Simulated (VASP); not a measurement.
## VASP 6.6.1 run: CaF2

INCAR

```
ISIF = 2
LCHARG = .FALSE.
PREC = Accurate
IBRION = -1
EDIFF = 1E-7
NSW = 0
LWAVE = .FALSE.
LASPH = .TRUE.
SIGMA = 0.01
ISMEAR = -5
NELM = 120
LREAL = .FALSE.
GGA = PE
NBANDS = 19
ENCUT = 520
```

KPOINTS

```
KPOINTS created by Atomic Simulation Environment
0
Gamma
4 4 4
0 0 0
```

POSCAR

```
Ca F
 1.0000000000000000
     0.1517841601000000    2.7625934150000000    2.7625934150000000
     2.7625934150000000    0.1517841601000000    2.7625934150000000
     2.7625934150000000    2.7625934150000000    0.1517841601000000
 Ca  F
   1   2
Cartesian
 -0.0000000000000000 -0.0000000000000000 -0.0000000000000000
  1.4008631160213505  1.4008631160213505  1.4008631160213505
  4.2761078740786491  4.2761078740786491  4.2761078740786491
```

The recommended PBE PAW datasets give the neutral cell 24 valence electrons.

Command

```
mpirun -np 1 vasp_std
```

OSZICAR

```
N       E                     dE             d eps       ncg     rms          rms(c)
DAV:   1     0.208113816795E+03    0.20811E+03   -0.13771E+04   494   0.129E+03
DAV:   2    -0.882445211269E+01   -0.21694E+03   -0.21301E+03   599   0.352E+02
DAV:   3    -0.181611219069E+02   -0.93367E+01   -0.93024E+01   568   0.766E+01
DAV:   4    -0.185169114256E+02   -0.35579E+00   -0.35492E+00   743   0.118E+01
DAV:   5    -0.185206312216E+02   -0.37198E-02   -0.37196E-02   539   0.130E+00    0.799E+00
DAV:   6    -0.172011667962E+02    0.13195E+01   -0.52909E+00   527   0.162E+01    0.292E+00
DAV:   7    -0.171995167817E+02    0.16500E-02   -0.11953E-01   570   0.344E+00    0.170E+00
DAV:   8    -0.172181710051E+02   -0.18654E-01   -0.39935E-02   549   0.215E+00    0.224E-01
DAV:   9    -0.172199187737E+02   -0.17478E-02   -0.64338E-03   581   0.650E-01    0.119E-01
DAV:  10    -0.172207357885E+02   -0.81701E-03   -0.14020E-03   534   0.292E-01    0.203E-02
DAV:  11    -0.172207719008E+02   -0.36112E-04   -0.11758E-04   567   0.830E-02    0.104E-02
DAV:  12    -0.172207740924E+02   -0.21916E-05   -0.10753E-05   646   0.358E-02    0.294E-03
DAV:  13    -0.172207738683E+02    0.22413E-06   -0.10719E-06   559   0.108E-02    0.173E-03
DAV:  14    -0.172207740553E+02   -0.18698E-06   -0.47805E-07   521   0.504E-03    0.172E-04
DAV:  15    -0.172207741061E+02   -0.50827E-07   -0.65699E-09   380   0.919E-04
   1 F= -.17220774E+02 E0= -.17220774E+02  d E =0.000000E+00
```

From OUTCAR

```
k-points           NKPTS =     13   k-points in BZ     NKDIM =     13   number of bands    NBANDS=     19

   NELECT =      24.0000    total number of electrons

   dimension x,y,z NGX =    30 NGY =   30 NGZ =   30
   dimension x,y,z NGXF=    60 NGYF=   60 NGZF=   60

  energy-cutoff  :      520.00
  volume of cell :       38.70
      direct lattice vectors                 reciprocal lattice vectors
     0.151784160  2.762593415  2.762593415    -0.196631910  0.186391092  0.186391092
     2.762593415  0.151784160  2.762593415     0.186391092 -0.196631910  0.186391092
     2.762593415  2.762593415  0.151784160     0.186391092  0.186391092 -0.196631910

 k-points in reciprocal lattice and weights: KPOINTS created by Atomic Simulation Env
   0.00000000  0.00000000  0.00000000       0.016
   0.25000000  0.00000000  0.00000000       0.094
   0.50000000  0.00000000  0.00000000       0.047
   0.25000000  0.25000000 -0.00000000       0.094
   0.50000000  0.25000000 -0.00000000       0.188
  -0.25000000  0.25000000  0.00000000       0.094
   0.50000000  0.50000000 -0.00000000       0.047
   0.25000000  0.25000000  0.25000000       0.031
   ...

 E-fermi :  -0.5541

 k-point     1 :       0.0000    0.0000    0.0000
  band No.  band energies     occupation
      1     -36.4721      2.00000
      2     -20.7490      2.00000
      3     -19.9471      2.00000
      4     -17.4024      2.00000
      5     -17.4024      2.00000
      6     -17.3684      2.00000
      7      -3.0661      2.00000
      8      -2.8978      2.00000
      9      -2.8978      2.00000
     10      -0.9856      2.00000
     11      -0.9856      2.00000
     12      -0.8846      2.00000
     13       6.9005      0.00000
     14       8.6743      0.00000
     15       8.6743      0.00000
     16      10.6813      0.00000
     17      11.0452      0.00000
     18      11.0452      0.00000
     19      15.5748      0.00000

 k-point     2 :       0.2500    0.0000    0.0000
  band No.  band energies     occupation
      1     -36.4467      2.00000
      2     -20.8870      2.00000
      3     -20.1093      2.00000
      4     -17.4380      2.00000
      5     -17.4189      2.00000
      6     -17.1359      2.00000
      7      -2.7352      2.00000
      8      -2.6562      2.00000
      9      -2.4237      2.00000
     10      -1.5858      2.00000
     11      -1.2111      2.00000
     12      -1.2096      2.00000
     13       8.2382      0.00000
     14       8.6593      0.00000
     15       8.9404      0.00000
     16      10.5039      0.00000
     17      10.6930      0.00000
     18      10.9530      0.00000
     19      14.9794      0.00000

 k-point     3 :       0.5000    0.0000    0.0000
  band No.  band energies     occupation
      1     -36.4212      2.00000
      2     -20.9097      2.00000
      3     -20.3993      2.00000
      4     -17.4732      2.00000
      5     -17.4622      2.00000
      6     -16.8480      2.00000
      7      -2.3992      2.00000
      8      -2.2834      2.00000
      9      -2.0527      2.00000
     10      -1.9980      2.00000
     11      -1.6186      2.00000
     12      -1.4306      2.00000
     13       8.6803      0.00000
     14       9.1970      0.00000
     15       9.4539      0.00000
     16      10.3826      0.00000
     17      10.3936      0.00000
     18      10.8585      0.00000
     19      13.9461      0.00000

 ...

  Total        1.9253485      1.9253485      1.9253485     -0.4838220     -0.4838220     -0.4838220
  in kB       79.7173714     79.7173714     79.7173714    -20.0322267    -20.0322267    -20.0322267
  external PRESSURE =      79.7173714 kB  Pullay stress =       0.0000000 kB

 POSITION                                       TOTAL-FORCE (eV/Angst)
 -----------------------------------------------------------------------------------
      0.00000      0.00000      0.00000         0.000000     -0.000000      0.000000
      1.40086      1.40086      1.40086        -0.017277     -0.017277     -0.017277
      4.27611      4.27611      4.27611         0.017277      0.017277      0.017277
 -----------------------------------------------------------------------------------
    total drift:                                0.000000     -0.000000      0.000000

  FREE ENERGIE OF THE ION-ELECTRON SYSTEM (eV)
  ---------------------------------------------------
  free  energy   TOTEN  =       -17.2207741061 eV

  energy  without entropy=      -17.2207741061  energy(sigma->0) =      -17.22077411
```

It converged. Results: gap between bands v and c on the k mesh 7.60 eV; least direct gap on the k mesh 7.79 eV; pressure 8.0 GPa; largest force 0.03 eV/Å. Band v is the last that the valence electrons fill when counted band by band, and c is the next.

On sound settings PBE gives a gap of 7.60 eV on its mesh and a pressure of 8.0 GPa for the intended cell.

The run took about 15 s on one core of a shared host (Intel Xeon Platinum 8488C) and held 0.17 GiB at most.
